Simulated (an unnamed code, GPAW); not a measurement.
## A script for GeBr2 (PBE in single-zeta orbitals)

These are simulated results from GPAW 26.7.0, not measurements. The cell was built from a prototype and was relaxed with r2SCAN in plane waves (unnamed code). It may be hypothetical. It is a single sheet, repeated along a and b, with vacuum along c. All runs are without spin polarisation.

The sheet's in-plane cell has a = 4.026 Å, b = 4.026 Å (γ = 120.0°), and its outermost atoms lie 3.21 Å apart along the normal. Around Ge lie 6 Br at 2.82 Å; around Br lie 3 Ge at 2.82 Å.

The basis is minimal: single zeta, one radial function for each shell that the log's basis lists. It describes the filled bands fairly and the empty ones poorly.

Input script:

```python
import json
from ase import Atoms
from gpaw import GPAW, PW, FermiDirac

atoms = Atoms(['Ge', 'Br', 'Br'],
              cell=[[4.026346, 0.0, -0.0], [-2.013173, 3.486918, 0.0], [-0.0, 0.0, 29.515797]],
              scaled_positions=[[0.0, 0.0, 0.304921], [0.333333, 0.666667, 0.3593], [0.666667, 0.333333, 0.250543]],
              pbc=True)
calc = GPAW(mode='lcao', basis='sz(dzp)', h=0.2, xc='PBE', kpts={'size': (6, 6, 1), 'gamma': True},
            occupations=FermiDirac(0.02), maxiter=100, legacy_gpaw=True, txt='gpaw.txt')
atoms.calc = calc
res = {'energy': atoms.get_potential_energy(force_consistent=True)}
res['electrons'] = calc.get_number_of_electrons()
res['k'] = calc.get_ibz_k_points().tolist()
res['levels'] = [calc.get_eigenvalues(kpt=i).tolist() for i in range(len(res['k']))]
points = [[0.0, 0.0, 0.0], [0.5, 0.0, 0.0], [0.333333, 0.333333, 0.0], [-0.130208, 0.260417, 0.0], [0.05, 0.0, 0.0]]
bands = calc.fixed_density(kpts=points, symmetry='off', txt='bands.txt')
res['points'] = [bands.get_eigenvalues(kpt=i).tolist() for i in range(len(points))]
json.dump(res, open('results.json', 'w'))
print('free energy (eV):', round(res['energy'], 5))
```

Command: `python run.py`.

The log gpaw.txt, trimmed of paths, versions and times, then the last line on the terminal. An iter line gives the energy in eV and the logarithms of the changes of orbitals (plane waves alone) and density (c: converged):

```
___ ___ ___ _ _ _
 |   |   |_  | | | |

 | | | | | . | | | |

 |__ |  _|___|_____|  26.7.0
 |___|_|

Input parameters:
  basis: sz(dzp)
  h: 0.2
  kpts: {gamma: True,
         size: (6, 6, 1)}
  maxiter: 100
  mode: lcao
  occupations: {fixmagmom: False,
                name: fermi-dirac,
                width: 0.02}
  xc: PBE

System changes: positions, numbers, cell, pbc, initial_charges, initial_magmoms

Initialize ...

species:
  Ge:
    name:    Germanium
    Z:       32.0
    valence: 4
    core:    28
    charge:  0.0  # [|e|]
    compensation charges:
      type: gauss
      rc: 0.32  # [Å]
      lmax: 2
    cutoffs:
      filter: 1.77  # [Å]
      core: 3.42  # [Å]
    projectors
    | kind |    occ | energy [eV] | rcut [Å] |

    |------|--------|-------------|----------|

    |   4s |  2.000 |     -11.726 |    1.005 |

    |   4p |  2.000 |      -3.896 |    1.005 |

    |    s |        |      15.485 |    1.005 |

    |    p |        |      23.315 |    1.005 |

    |    d |        |       0.000 |    1.005 |

    LCAO basis set for Ge:
      Name: sz(dzp)
      Number of radial functions: 2
      Number of spherical harmonics: 4
        l=0, rc=6.6406 Bohr: 4s-sz confined orbital
        l=1, rc=8.9688 Bohr: 4p-sz confined orbital
      Number of RI-basis functions 0

  Br:
    name:    Bromine
    Z:       35.0
    valence: 7
    core:    28
    charge:  0.0  # [|e|]
    compensation charges:
      type: gauss
      rc: 0.35  # [Å]
      lmax: 2
    cutoffs:
      filter: 1.98  # [Å]
      core: 2.38  # [Å]
    projectors
    | kind |    occ | energy [eV] | rcut [Å] |

    |------|--------|-------------|----------|

    |   4s |  2.000 |     -20.121 |    1.111 |

    |   4p |  5.000 |      -7.861 |    1.111 |

    |    s |        |       7.091 |    1.111 |

    |    p |        |      19.351 |    1.111 |

    |    d |        |       0.000 |    1.111 |

    LCAO basis set for Br:
      Name: sz(dzp)
      Number of radial functions: 2
      Number of spherical harmonics: 4
        l=0, rc=5.3594 Bohr: 4s-sz confined orbital
        l=1, rc=6.8125 Bohr: 4p-sz confined orbital
      Number of RI-basis functions 0

Reference energy: -198902.133311  # eV

Spin-paired calculation

Convergence criteria:
 Maximum [total energy] change in last 3 cyles: 0.0005 eV / valence electron
 Maximum integral of absolute [dens]ity change: 0.0001 electrons / valence electron
 Maximum integral of absolute [eigenst]ate change: 4e-08 eV^2 / valence electron
 Maximum number of scf [iter]ations: 100
 (Square brackets indicate name in SCF output, whereas a 'c' in
 the SCF output indicates the quantity has converged.)

Symmetries present (total): 1

  ( 1  0  0)
  ( 0  1  0)
  ( 0  0  1)

36 k-points: 6 x 6 x 1 Monkhorst-Pack grid + [1/12,1/12,0.000000]
20 k-points in the irreducible part of the Brillouin zone
       k-points in crystal coordinates                weights
   0:     0.00000000    0.00000000    0.00000000          1/36
   1:     0.00000000    0.16666667    0.00000000          2/36
   2:     0.00000000    0.33333333    0.00000000          2/36
   3:     0.00000000    0.50000000    0.00000000          1/36
   4:     0.16666667   -0.33333333    0.00000000          2/36
   5:     0.16666667   -0.16666667    0.00000000          2/36
   6:     0.16666667    0.00000000    0.00000000          2/36
   7:     0.16666667    0.16666667    0.00000000          2/36
   8:     0.16666667    0.33333333    0.00000000          2/36
   9:     0.16666667    0.50000000    0.00000000          2/36
          ...
  19:     0.50000000    0.50000000    0.00000000          1/36

Wave functions: LCAO
  Diagonalizer: Serial LAPACK
  Atomic Correction: dense with blas
  Data-type: complex

Occupation numbers: Fermi-Dirac:
  width: 0.0200  # eV

Eigensolver
   LCAO using direct dense diagonalizer

Densities:
  Coarse grid: 16*16*148 grid
  Fine grid: 32*32*296 grid
  Total Charge: 0.000000

Density mixing:
  Method: separate
  Backend: msr1
  Linear mixing parameter: 0.05
  old densities: 10
  Width of damping distribution: 1.1
  Damping of long wavelength oscillations: 20

Hamiltonian:
  XC and Coulomb potentials evaluated on a 32*32*296 grid
  Using the PBE Exchange-Correlation functional
  Interpolation: tri-quintic (5. degree polynomial)
  Poisson solver: FastPoissonSolver using
    Stencil: 8*3+1=25 point O(h^6) finite-difference Laplacian
    FFT axes: [np.int64(0), np.int64(1), np.int64(2)]
    FST axes: []

XC parameters: PBE with 2 nearest neighbor stencil

Total number of cores used: 1

Number of atoms: 3
Number of atomic orbitals: 12
Number of bands in calculation: 12
Number of valence electrons: 18
Bands to converge: occupied
Positions:
   0 Ge     0.000000    0.000000    8.999986    ( 0.0000,  0.0000,  0.0000)
   1 Br    -0.000002    2.324613   10.605026    ( 0.0000,  0.0000,  0.0000)
   2 Br     2.013175    1.162305    7.394976    ( 0.0000,  0.0000,  0.0000)

Unit cell:
           periodic     x           y           z      points  spacing
  1. axis:    yes    4.026346    0.000000   -0.000000    16     0.2179
  2. axis:    yes   -2.013173    3.486918    0.000000    16     0.2179
  3. axis:    yes   -0.000000    0.000000   29.515797   148     0.1994

  Lengths:   4.026346   4.026346  29.515797
  Angles:   90.000000  90.000000 119.999999

Effective grid spacing dv^(1/3) = 0.2220

iter:   1    -8.375905        c
iter:   2    -8.280737        c -1.19
iter:   3    -7.936208        c -1.24
iter:   4    -7.929244        c -1.95
iter:   5    -7.926519        c -2.20
iter:   6    -7.926483c       c -3.25
iter:   7    -7.926482c       c -3.57
iter:   8    -7.926478c       c -3.76
iter:   9    -7.926478c       c -4.55c

Converged after 9 iterations.

Energy contributions relative to reference atoms: (reference = -198902.133311)

Kinetic:        +45.592961
Potential:      -42.542418
External:        +0.000000
XC:             -10.991563
Entropy (-ST):   -0.000000
Local:           +0.014541
SIC:             +0.000000
--------------------------
Free energy:     -7.926478
Extrapolated:    -7.926478

Showing only first 2 kpts
 Kpt  Band  Eigenvalues  Occupancy
  0     7     -5.71003    2.00000
  0     8     -4.96724    2.00000
  0     9     -2.35980    0.00000
  0    10     -1.17296    0.00000

  1     7     -5.65498    2.00000
  1     8     -4.58994    2.00000
  1     9     -1.69562    0.00000
  1    10     -0.93740    0.00000

Fermi level: -2.76312

Gap: 2.210 eV
Transition (v -> c):
  (s=0, k=4, n=8, [0.17, -0.33, 0.00]) -> (s=0, k=0, n=9, [0.00, 0.00, 0.00])
Direct/indirect transitions are different
Direct gap: 2.607 eV
Transition at: (s=0, k=0, n=8, [0.00, 0.00, 0.00])

free energy (eV): -7.92648
```

The gap in the log is over the mesh alone; results.json adds the listed points. PBE in single-zeta orbitals gives a gap of 2.19 eV. On the same cell, plane-wave PBE (unnamed code, 12×12×1 k points and the special points) gives a gap of 2.33 eV and r2SCAN a gap of 2.66 eV; on shared hosts these took about 9.1 and 28 core-seconds on the 3-atom cell. Semilocal gaps usually lie below measured ones.

Spin-orbit coupling is left out.
